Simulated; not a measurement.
Input and output of a relaxation of cell and atoms on GeSe2 (1T monolayer) (a PAW code, r2SCAN). The starting cell comes from a relaxation with PBE.

```yaml
crystal:
  lattice:
    - [3.6280158229, 0.0, 0.0]
    - [-1.8140079114, 3.141953868, 0.0]
    - [0.0, 0.0, 29.6069233864]
  atoms:
    - { symbol: Ge, position: [0.0, 0.0, 0.303982953] }
    - { symbol: Se, position: [0.3333333333, 0.6666666667, 0.3551843617] }
    - { symbol: Se, position: [0.6666666667, 0.3333333333, 0.2527815443] }
  periodic: [true, true, false]
kpoints:
  mp_grid: { grid: [12, 12, 1] }
hamiltonian:
  xc: r2scan
scf:
  occupations: { method: fermi_dirac, width: 0.02 }
relax:
  f_tol: 0.005
  cell: {}
```

In the abridged output below, numbers in square brackets stand for lines, or ends of lines, that were taken out.
```
Functional definition: r2SCAN
Crystal: 3 atoms, lattice volume = 337.491 Å³
[1]
[2]
Symmetry: 12 space group operations
Space group: P-3m1 (ITA 164)
k-points: 19 of 144
preconditioner: auto → Resta (q_TF=auto, 1.957 Å⁻¹)  ε∞=1.6  [insulator: Δε(μ)=0.217 eV  σ=0.020 eV  ℏωp=8.1 eV]
relax step 1: F+E_penalty+E_count = -15259.55713849 eV  max|allowed force component| = 3.816e-1 eV/Å  Δτ_max = 0.0000 Å  P = -1.043 N/m  Ω = 337.491 Å³
--- Relaxed structure (5 steps of the walk, 4 accepted, 1 SCFs on fresh bases) ---
[3]
```

Question: What stood in the gaps? They hold the relaxed structure, the band count, cutoff and plane waves at Γ.

Answer:
```
[1]
Basis set: ecut = 500 eV, 8639 PW (Γ)
[2]
Bands: 28, of which v1, the nominal top of the filled ones, is band 23 counted from 1 (22 counted from 0)
[3]
  F+E_penalty+E_count = -15259.57276107 eV   max|allowed force component| = 4.194e-4 eV/Å
  cell:  # Å, volume = 333.3150 Å³
    - [3.605500, 0.000000, 0.000000]
    - [-1.802750, 3.122455, 0.000000]
    - [0.000000, 0.000000, 29.606923]
  atoms:
    - { symbol: Ge, position: [0.000000, 0.000000, 0.303983] }
    - { symbol: Se, position: [0.333333, 0.666667, 0.354234] }
    - { symbol: Se, position: [0.666667, 0.333333, 0.253731] }
```
The trailing digits, and the zero of the energies, depend on the potentials and thresholds.

The walk took 5 steps and changed the area by -1.2 %. The last SCF, on a fresh basis, lies 5.2 meV an atom below the first. At the end: the sheet's in-plane cell has a = 3.605 Å, b = 3.605 Å (γ = 120.0°), and its outermost atoms lie 2.98 Å apart along the normal. Ge has 6 Se at 2.56 Å; Se has 3 Ge at 2.56 Å.

It took 31 s on 1 × NVIDIA H100 80GB HBM3 with 2 threads of AMD EPYC 7R13 Processor (Zen 3) (shared host), load about 3.0 per core; peak host memory 1.4 GiB.

These are computed values for a spin-unpolarised cell that may be hypothetical; none is a measurement.

The runs are scalar-relativistic, without spin-orbit coupling.
